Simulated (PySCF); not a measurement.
Molecule: CNH5, in a box.

```
C N H
1.0
    12.00000    0.00000    0.00000
     0.00000   11.00000    0.00000
     0.00000    0.00000   12.00000
C N H
1 1 5
Direct
  0.44706 0.48455 0.48661
  0.55755 0.53350 0.52201
  0.40009 0.42590 0.54974
  0.46408 0.43707 0.40584
  0.39572 0.55997 0.47454
  0.60574 0.46261 0.53931
  0.54562 0.58359 0.59544
```

The cell isn't the ideal one: atoms moved at random, drawn with an rms of 0.05 Å.

Program: PySCF 2.14.0. Alike in all runs: task atomic charges; potentials or basis cc-pvdz (all-electron); no spin polarisation; cell atoms moved at random, drawn with an rms of 0.05 Å; k mesh 1 × 1 × 1; smearing fixed.

Problem. Order these runs on this cell by their band gap on the k mesh, lowest first.
A. level revPBE
B. level TASK
C. level TPSSh+D4; exxdiv ewald; three-body dispersion term yes
D. level LC-wPBE; exxdiv ewald

Solution. A (6.05 eV), C (7.42 eV), B (8.59 eV), D (13.84 eV).

Caveats: this is a molecule in a periodic box at the Γ point, so its band gap is the HOMO-LUMO gap; the basis of atomic orbitals isn't converged, which shifts pressures, moduli and gaps.

Runs at the PBE level aren't shown here.

Cost: 4 timed runs behind this (inputs of 7 atoms) took 7.3 to 57 s of wall time each, on 2 threads of Intel Xeon at 2.7 GHz. The hosts were shared with other jobs.
